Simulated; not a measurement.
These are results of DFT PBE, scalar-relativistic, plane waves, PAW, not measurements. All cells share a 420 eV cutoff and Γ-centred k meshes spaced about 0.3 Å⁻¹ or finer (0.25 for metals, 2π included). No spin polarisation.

All energies are static (0 K, no zero-point motion).

Two forms of Bi₂Se₅ were relaxed alike.

A. Space group I4/m (No. 87), tetragonal, a = 7.363 Å, c = 7.768 Å. Bi has 4 Se at 2.90 Å and 4 Se at 3.61 Å; around Se on a site of symmetry m lie 1 Se at 2.66 Å and 2 Bi at 2.90 Å; around Se on a site of symmetry 4/m lie 4 Se at 2.66 Å.

B. Space group C2/m (No. 12), monoclinic, a = 14.112 Å, b = 4.152 Å, c = 7.177 Å, β = 103.3°. Bi has 3 Se at 2.79–2.88 Å, 2 Se at 3.13 Å and 2 Se at 3.49 Å; around Se on a site of symmetry m lie 1 Se at 2.37 Å and 1 Se at 2.78 Å; Se on a second site of symmetry m is surrounded by 3 Bi at 2.79–2.88 Å; Se on a site of symmetry 2/m has 2 Se at 2.78 Å and 4 Bi at 3.13 Å.

Problem. Which would you expect to be lower, and how large is the difference?

Solution. B is lower, by 56 meV/atom. A has space group I4/m (No. 87), 30.1 Å³/atom and no gap on its mesh; B has space group C2/m (No. 12), 29.2 Å³/atom and no gap. Counting Se atoms around Bi (those within 1.25 times the shortest such distance or 1.15 times the sum of covalent radii, 1.27 where that leaves under three; a plus sign parts nearer from farther groups), A has Bi 4+4 and B has Bi 5+2. B holds Se–Se pairs (shortest 2.37 Å); in A the shortest Se–Se distance is 2.66 Å, near bonding range too. Both come from trial cells of a structure search.

Spin–orbit coupling, which can matter for Bi, is left out. The zero gap of I4/m may come from the functional, which often closes small gaps, or the cell may be a true semimetal. Cells relaxed within their symmetry can be saddle points.

Of two of the runs behind this (PBE cell relaxation; inputs of 7 atoms), the shorter needed 85 s of wall time and the longer 4.2 min, on 1 to 4 threads of Intel Xeon at 2.5 GHz (Skylake/Cascade Lake). Launch command of the longer: `dft run input.yaml --threads 1 --pin off --max-ram 2560MiB --backend cpu --events-out ev --progress --plain --runs-dir out`. The hosts were shared, and the program was a development build.
